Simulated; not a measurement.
Free-standing sheet of GaAs (a trial structure of the honeycomb type):

```
Ga As
1.0
     4.02408    0.00000    0.00000
    -2.01204    3.48495    0.00000
     0.00000    0.00000   28.00000
Ga As
1 1
Direct
  0.33333 0.66667 0.51048
  0.66667 0.33333 0.48952
```

The calculation used an electronic-structure code, DFT PBE+D3(BJ), scalar-relativistic, plane waves, PAW. Settings: cutoff 420 eV, Γ-centred mesh 12×12×1 on the computed 2-atom cell, Gaussian smearing of 0.02 eV; no spin polarisation. The sheet is isolated along c (Coulomb cut-off).

Without a field its gap is 1.23 eV.

Problem. An external electric field is applied along +c with the atoms held. How do the gap, the energy and the largest force respond?

Solution.
```json
{"field (V/Å)": "-0.20", "gap": "1.24 eV", "ΔE (meV/cell)": "7.0", "largest force (eV/Å)": "0.017"}
{"field (V/Å)": "+0.10", "gap": "1.23 eV", "ΔE (meV/cell)": "-7.3", "largest force (eV/Å)": "0.009"}
{"field (V/Å)": "+0.20", "gap": "1.22 eV", "ΔE (meV/cell)": "-17.1", "largest force (eV/Å)": "0.018"}
{"field (V/Å)": "+0.35", "gap": "1.21 eV", "ΔE (meV/cell)": "-36.4", "largest force (eV/Å)": "0.033"}
```

Wall times with 2 atoms in the input: PBE+D3(BJ) single point (4 runs), 18 to 21 s each; PBE+D3(BJ) cell relaxation, 72 s. They ran on one thread of AMD EPYC 7R43 (Zen 3). Each time covers all that its run computed. The hosts were shared, and the program was a development build.
